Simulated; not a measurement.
Structure: Al2BSb3, ordered on the zincblende lattice (Imm2) with 6 atoms a cell, at its r2SCAN minimum. It is orthorhombic, Imm2 (No. 44); a = 4.111 Å, b = 12.466 Å, c = 5.946 Å in the conventional setting, 25.39 Å³ an atom. Around B lie 4 Sb at 2.29–2.41 Å; around Sb lie 2 B at 2.41 Å and 2 Al at 2.68 Å; around Al lie 4 Sb at 2.64–2.68 Å; around Sb lie 1 B at 2.29 Å and 3 Al at 2.64–2.67 Å.

The questions ask for values computed with an electronic-structure code on this geometry. (Calculated; non-magnetic; the phase may be known or hypothetical.)

Given (8×8×8 mesh): PBE gives an indirect gap of 0.21 eV, from Γ to G₀–X (0.10 of the way from G₀); the least direct gap is 0.53 eV at Γ.

(1) What does PBE+SOC give for the gap (8×8×8 mesh)?

(2) How does the gap change from PBE to r2SCAN (8×8×8)?

(3) What does HSE06 give for the gap (4×4×4 mesh)?

(4) What do these levels agree on?

Answers

(1) The PBE+SOC gap is indirect, 0.10 eV (Γ to k = (1/3, 0.336, -0.336)), below the direct gap of 0.43 eV at Γ. The gap differs by -0.11 eV from PBE's.

(2) r2SCAN gives an indirect gap of 0.37 eV, from Γ to k = (1/3, 0.336, -0.336); the least direct gap is 0.75 eV at Γ. The gap differs by +0.16 eV from PBE's.

(3) HSE06 gives an indirect gap of 0.76 eV, from Γ to k = (1/3, 0.336, -0.336); the least direct gap is 1.18 eV at Γ. The gap differs by +0.55 eV from PBE's.

(4) r2SCAN covers 29 % of the step from PBE to HSE06, while HSE06 needs about 6 times r2SCAN's rough cost (on a coarser mesh). For gaps to 0.1 eV, spin-orbit coupling (up to 0.11 eV here) has to be included. Among these functionals the gap stays indirect.

Only the levels marked +SOC include spin-orbit coupling.

Where an edge lies off the special points, it is a point of the mesh or the k point where a search put PBE's edge or least direct gap, reused for the other functionals, whose own edges may lie a little apart; PBE's own value is read along its path and can be a few hundredths of an eV high.

Gaps or overlaps of about a tenth of an eV are at the limit of these meshes: between the points read a gap can be smaller or closed.

Coordinates of k points refer to the reciprocal vectors of the primitive cell of the runs.

Small gaps with spin-orbit coupling can be splittings of inverted bands, not the fundamental gap; semilocal functionals often invert bands that the real crystal keeps in order.

Cost: 7 timed runs behind this (inputs of 6 atoms) needed 25 s to 3.4 min of wall time each (median 2 min), on 4 threads of Arm Neoverse V1. For example: PBE band structure, 25 s; r2SCAN single point, 32 s; r2SCAN relaxation, 1.9 min; PBE relaxation, 2 min; HSE06 single point, 3.1 min. Launch command: `dft run input.yaml --threads 4 --pin off --max-ram 6451MiB --backend cpu --events-out ev --progress --plain --runs-dir out`. Each time covers all that its run computed. The hosts were shared with other jobs. The program was a development build.
